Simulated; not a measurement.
input.yaml

```yaml
crystal:
  lattice:
    - [4.9575877683, 0.0, 0.0]
    - [-2.4787938841, 4.2933969489, 0.0]
    - [0.0, 0.0, 2.7836482933]
  atoms:
    - { symbol: Ta, position: [0.0, 1.0, 0.0] }
    - { symbol: Ta, position: [0.3333333333, 0.6666666667, 0.5] }
    - { symbol: Ta, position: [0.6666666667, 0.3333333333, 0.5] }
hamiltonian:
  xc: rpbe
  pseudopotentials:
    kind: paw
    paw:
      Ta: "pseudopotentials/Ta.paw"
basis:
  ecutwfc: 420
  fft_grid_basis: typed
kpoints:
  mp_grid: { grid: [9, 9, 13], shift: [0, 0, 0] }
magnetization:
  spin_polarized: false
scf:
  occupations: { method: fermi_dirac, width: 0.1 }
  lower_state_search: "off"
output:
  stress: true
```

Terminal output

```
Engine: dft, aarch64-unknown-linux-gnu
Pseudopotentials: kind: paw
Pseudopotential: Ta, paw, valence charge 13, recommended cutoff 420 eV (normal) 
Functional definition: RPBE
  parameter kappa = 0.804
  parameter beta = 0.06672455060314922
  exchange = rpbe_x(kappa = kappa, mu = beta*pi^2/3)
  correlation = pbe_c(beta = beta)
Crystal: 3 atoms, lattice volume = 59.250 Å³
Basis set: ecut = 420 eV, 1191 PW (Γ)
Bands: 24, of which v1, the nominal top of the filled ones, is band 20 counted from 1 (19 counted from 0)
Symmetry: 24 space group operations
Space group: P6/mmm (ITA 191), of the structure as read, at distance tolerance 3.9e-5 Å
k-points: 84 of 1053
Non-local potential: Ta, projectors of the file, l = 0: 3, l = 1: 2, l = 2: 2, l = 3: 1
PAW form: soft (Blöchl's): semilocal exchange-correlation on the pseudo side does not see the compensation charge
PAW frozen core: Ta, regenerated for the run's functional, and the local potential with it (the file was generated under x = pbe(κ = 0.804, μ = 0.2195149727645171), c = pbe(β = 0.06672455060314922))
PAW one-centre angular grid: Ta, 590 points (default); XC on 64 Gauss nodes
Initial density: superposition of atomic densities (neutral atoms: chi_scale 0, normalization atom), corrected by the library's trained network
Initial wavefunctions: pseudopotential atomic-orbital guess
Functional: x = rpbe, c = pbe(β = 0.06672455060314922)
SCF iter   1: F=—  HF=-29833.767080 eV  |F-HF|=—  |Δ(HF+E_count)|=         —  Δρ=8.83e-3  dr2=8.26e-2  ethr=1.77e-3  ⟨swp⟩=4.6  Hψ=8411  notcnv=0
SCF iter   2: F=—  HF=-29833.758680 eV  |F-HF|=—  |Δ(HF+E_count)|=   8.40e-3  Δρ=4.08e-3  dr2=5.53e-3  ethr=2.12e-4  ⟨swp⟩=1.0  Hψ=2689  notcnv=0
SCF iter   3: F=—  HF=-29833.758579 eV  |F-HF|=—  |Δ(HF+E_count)|=   1.01e-4  Δρ=1.93e-3  dr2=1.55e-3  ethr=1.42e-5  ⟨swp⟩=1.4  Hψ=2059  notcnv=0
SCF iter   4: F=—  HF=-29833.758527 eV  |F-HF|=—  |Δ(HF+E_count)|=   5.22e-5  Δρ=2.32e-4  dr2=3.53e-5  ethr=3.97e-6  ⟨swp⟩=2.2  Hψ=2511  notcnv=0
SCF iter   5: F=—  HF=-29833.758522 eV  |F-HF|=—  |Δ(HF+E_count)|=   4.42e-6  Δρ=5.98e-5  dr2=6.18e-6  ethr=9.05e-8  ⟨swp⟩=2.0  Hψ=2638  notcnv=0
SCF iter   6: F=-29833.758521 eV  HF=-29833.758521 eV  |F-HF|=1.30e-8  |Δ(HF+E_count)|=   7.09e-7  Δρ=9.05e-6  dr2=4.40e-8  ethr=2.56e-10  ⟨swp⟩=3.6  Hψ=8368  notcnv=0
SCF 1 converged in 6 iterations: F = -29833.758521 eV  dr2 = 4.40e-8
SCF converged after 6 iterations
Free energy (F): -29833.758521 eV
Harris-Foulkes:  -29833.758521 eV  (|F-HF|=1.30e-8)
Internal energy: -29833.648986 eV  (E = F + TS)
E sigma→0 (E₀):  -29833.703754 eV
Entropy (-TS):   -0.109535 eV (-36.512 meV/atom)
Fermi energy:    17.161941 eV
--- Per-component energies (eV) ---
  E_band       = -383.300863
  E_kinetic    = 1090.456128
  E_local      = -1814.497862  (includes V_loc(G=0)·N_el)
  E_nonlocal   = 39.847944
  E_hartree    = 621.729465
  E_xc         = -653.479995
  E_vxc        = -607.895577  (∫ρ·V_xc dr)
  E_paw        = -25225.354370  (= ΣΔE_a)
  E_vpaw       = -334.669724  (= ΣTr[D̂ρ^β])
  E_aug_tail   = 0.000437  (compensation charges beyond the density's cutoff)
  E_ewald      = -3892.267255
  E_core_change = -0.083480  (= ΣΔE_core)
  E_smearing   = -0.109535  (= −TS)
  E_closure    = 0.000000  (closes the sum)
  Σ components = -29833.758521   (vs F -29833.758521, Δ=0.00e0)
--- Stress (GPa, compression-positive) ---
       -6.166099       0.000000       0.000000
        0.000000      -6.166099      -0.000000
        0.000000      -0.000000      -7.078265
  P = ⅓ Tr σ = -6.4702 GPa (-64.702 kbar)
```

Time and hardware: the RPBE equation of state behind this (3 atoms in its input) took 2.4 s on 2 threads of Arm Neoverse V2. The host was shared with other jobs. The program was a development build.
